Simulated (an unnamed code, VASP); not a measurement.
**One calculation of NaS, two programs**

```
Na S
1.0
     0.00000    2.76586    2.76586
     2.76586    0.00000    2.76586
     2.76586    2.76586    0.00000
Na S
1 1
Direct
  0.00000 0.00000 0.00000
  0.25000 0.25000 0.25000
```

The cell was built by a generator and needn't be a form met in nature.

Alike in both runs: task single point; functional PBE; k mesh 6 × 6 × 6; occupations fermi-dirac, width 0.001 eV; no spin polarisation.

```csv
,VASP,unnamed code
version,VASP 6.6.1,unnamed code
potentials or method,"VASP PAW PBE potentials, release 64 (Na_pv, S)",PAW plane waves
plane-wave cutoff (eV),520,420
valence electrons in the cell,13,15
```

The unnamed code gave:

```
gap on the k mesh at the Fermi level (eV) : none
pressure (GPa)                            : 16.2
```

Q: Which values does VASP return?

A: gap on the k mesh at the Fermi level (eV): none; pressure (GPa): 16.4.

A gap of «none» marks a metal or a gap that the smearing closes. The two sets of potentials don't hold the same shells in valence.

Caveats: so large a pressure means that the cell lies far from this level's equilibrium, or that cutoff or potentials fall short (VASP).

Run times:

|  | VASP | unnamed code |
| --- | --- | --- |
| wall time | not given | 0.93 s |
| run on | 1 core | 1 thread |
| processor | AMD EPYC 9R45 (Zen 5) | Intel Xeon at 2.6 GHz (Ice Lake) |
| launch command | `mpirun -np 1 vasp_std > vasp.out` | `dft run input.yaml --threads 1 --pin off --max-ram 2560MiB --backend cpu --events-out ev --progress --plain --runs-dir out` |

Each run was timed once on a host shared with other jobs, which can slow it. A run may also have computed things that aren't shown. The unnamed code was a development build.
